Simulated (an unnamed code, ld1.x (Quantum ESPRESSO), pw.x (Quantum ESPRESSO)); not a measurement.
Equation-of-state test of one TM potential (aluminium)

```
Element                 : Al (Z = 13)
Generator               : ld1.x (Quantum ESPRESSO) 7.5
Type                    : norm-conserving Troullier–Martins (Kleinman–Bylander form)
Functional              : LDA (PW92)
Relativity              : scalar-relativistic
Frozen core             : [Ne]
Valence charge          : 3
Reference configuration : 3s1.75 3p1.25
Partial waves           : 3s (bound): rc 1.90 bohr; 3d channel at 0.2 Ry: rc 2.85 bohr; 3p (bound): rc 2.60 bohr
Local potential         : the p channel
Core correction         : none
```

Crystal test: sc Al in pw.x 7.5, no spin, 12³ k-points, Fermi–Dirac smearing 0.01 Ry, cutoffs 40/160 Ry. The reference is all-electron LAPW (unnamed code) with the same functional, mesh and smearing; V0 and B0 come from Birch–Murnaghan fits to the pressures at five volumes. Errors are pseudo minus all-electron; Δ is the rms difference of the E(V) curves that follow from these fits, minima aligned, over ±6 % about the mean V0. Mesh and smearing are coarse, so the numbers serve the comparison and aren't converged zero-temperature values; the lattice is a test structure that the element need not adopt.

```tsv
V (Å³/atom)	P all-electron (GPa)	P pseudo (GPa)
18.267	3.82	3.18
18.747	1.93	1.38
19.228	0.27	-0.20
19.709	-1.18	-1.59
20.189	-2.45	-2.81
```

All-electron: a0 = 2.683 Å (V0 = 19.31 Å³/atom), B0 = 60.7 GPa.

Pseudopotential: mean pressure error (GPa): -0.49; a0 (Å): 2.676; a0 error (%): -0.26; B0 error (%): -1.1; Δ (meV/atom): 2.0. The largest radius (2.85 bohr) exceeds half the bond length (2.53 bohr), so the spheres overlap, which is one possible source of error among others.

**Question.** At the middle volume, how do free energy and pressure move when the wave cutoff is lowered (ecutrho kept at four times it)?

**Answer.**

```tsv
cutoff (Ry)	shift of F (meV/atom)	shift of P (GPa)
18	+31.1	-0.22
24	+14.7	-0.40
32	+1.4	-0.11
```

Input at the middle volume:

```
&control
  calculation='scf', prefix='x', pseudo_dir='./', outdir='./tmp', tstress=.true., disk_io='none'
/
&system
  ibrav=0, nat=1, ntyp=1, ecutwfc=40, ecutrho=160, nbnd=8,
  occupations='smearing', smearing='fd', degauss=0.01
/
&electrons
  conv_thr=1e-09, mixing_beta=0.4, electron_maxstep=70
/
ATOMIC_SPECIES
Al 1.0 Al.UPF
CELL_PARAMETERS angstrom
  2.67903284 0.00000000 0.00000000
  0.00000000 2.67903284 0.00000000
  0.00000000 0.00000000 2.67903284
ATOMIC_POSITIONS crystal
Al 0.0000 0.0000 0.0000
K_POINTS automatic
12 12 12 0 0 0
```

```bash
pw.x < Al.scf.in > Al.scf.out
```

Lines of the output:

```
Message from routine setup:
     using ibrav=0 with symmetry is DISCOURAGED, use correct ibrav instead
     lattice parameter (alat)  =       5.0626  a.u.
     unit-cell volume          =     129.7570 (a.u.)^3
     number of electrons       =         3.00
     number of Kohn-Sham states=            8
     kinetic-energy cutoff     =      40.0000  Ry
     charge density cutoff     =     160.0000  Ry
     scf convergence threshold =      1.0E-09
     Exchange-correlation= PW
     number of k points=    84  Fermi-Dirac smearing, width (Ry)=  0.0100
     iteration #  1     ecut=    40.00 Ry     beta= 0.40
     total energy              =      -4.17380545 Ry
     estimated scf accuracy    <       0.00175942 Ry
     iteration #  2     ecut=    40.00 Ry     beta= 0.40
     total energy              =      -4.17391396 Ry
     estimated scf accuracy    <       0.00062918 Ry
     iteration #  3     ecut=    40.00 Ry     beta= 0.40
     total energy              =      -4.17392238 Ry
     estimated scf accuracy    <       0.00000256 Ry
     iteration #  4     ecut=    40.00 Ry     beta= 0.40
     total energy              =      -4.17392248 Ry
     estimated scf accuracy    <       0.00000005 Ry
     iteration #  5     ecut=    40.00 Ry     beta= 0.40
     total energy              =      -4.17392248 Ry
     estimated scf accuracy    <          4.3E-09 Ry
     iteration #  6     ecut=    40.00 Ry     beta= 0.40
     the Fermi energy is     5.7671 ev
!    total energy              =      -4.17392248 Ry
     estimated scf accuracy    <          2.2E-10 Ry
     smearing contrib. (-TS)   =      -0.00224507 Ry
     The total energy is F=E-TS. E is the sum of the following terms:
     one-electron contribution =       2.38769660 Ry
     hartree contribution      =       0.03167694 Ry
     xc contribution           =      -1.54710433 Ry
     ewald contribution        =      -5.04394663 Ry
     convergence has been achieved in   6 iterations
          total   stress  (Ry/bohr**3)                   (kbar)     P=       -2.05
     Message from routine punch:
     Nothing written, as per user request (disk_io='none')
```

The run at the middle volume (84 k-points, 6 iterations) took about 4 s on one core of a shared host (Intel(R) Xeon(R) Platinum 8488C, 96 threads, 744 GiB, load 207).
